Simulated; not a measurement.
The calculation used DFT PBE, scalar-relativistic, plane waves, PAW. Cutoff 420 eV, Γ-centred meshes of about 0.25 Å⁻¹ or finer for metals and 0.3 Å⁻¹ for insulators (2π included), Gaussian smearing. No spin polarisation.

Relaxed forms of Mg3CdSe2O2:

Cell 1.

```
Mg Cd Se O
1.0
     3.88983    0.00000    0.00000
     0.00000    3.88983    0.00000
     0.00000    0.00000    9.81373
Mg Cd Se O
3 1 2 2
Direct
  0.00000 0.00000 0.00000
  0.50000 0.50000 0.84751
  0.50000 0.50000 0.15249
  0.00000 0.00000 0.50000
  0.50000 0.00000 0.67989
  0.00000 0.50000 0.32011
  0.50000 0.00000 0.06235
  0.00000 0.50000 0.93765
```

Cell 2.

```
Mg Cd Se O
1.0
     3.66382    0.00000    0.00000
    -1.83191    3.17296    0.00000
     0.00000    0.00000   12.28885
Mg Cd Se O
3 1 2 2
Direct
  0.33333 0.66667 0.91667
  0.00000 0.00000 0.64388
  0.66667 0.33333 0.43209
  0.00000 0.00000 0.14280
  0.33333 0.66667 0.27103
  0.66667 0.33333 0.75438
  0.00000 0.00000 0.96739
  0.00000 0.00000 0.48675
```

**Question.** Order them by Kohn–Sham gap, widest first, and say which is lowest in energy.

**Answer.** Gaps on the mesh: 1.11 eV for cell 1, none for cell 2. Lowest in energy is cell 1; cell 2 lies 185 meV/atom higher. The lowest form also has the widest gap. Counting O or Se atoms around Cd and Mg (for each partner element, those within 1.25 times its shortest distance or 1.15 times the sum of covalent radii, where it is the nearest in units of that sum or under 1.3; a slash parts the counts of unlike sites): cell 1 (P-4m2, 18.6 Å³/atom) has Mg 4, Cd 4; cell 2 (P3m1, 17.9 Å³/atom) has Mg 4/6, Cd 4.

Gaps are read on each cell's k mesh and can be smaller between its points; Kohn–Sham gaps at this level usually fall short of measured ones, and a small gap can close altogether. The zero gap of P3m1 may come from the functional, which often closes small gaps. Trial moments fell under 0.15 μB along the way in P3m1; another start might hold them. Cell 1 has imaginary phonons (to 68i cm⁻¹), so it is a saddle point at this level. A kick in its own cell came back all the same. Other cells relaxed within their symmetry can be saddle points. Some types were kept out of the candidates beforehand, so the set may lack a known form.

Wall-clock times, where recorded: PBE single point (2 runs, 8 atoms), 41 to 42 s each on one thread; PBE cell relaxation (2 runs, 8 atoms), 2.8 to 8.3 min each on one thread; PBE phonon run, 32 min on 3 threads. They ran on Arm Neoverse V1. Launch command of the longest: `dft run input.yaml --threads 3 --pin off --max-ram 7680MiB --backend cpu --events-out ev --progress --plain --runs-dir out`. Each time covers all that its run computed. The hosts were shared with other jobs. The program was a development build.
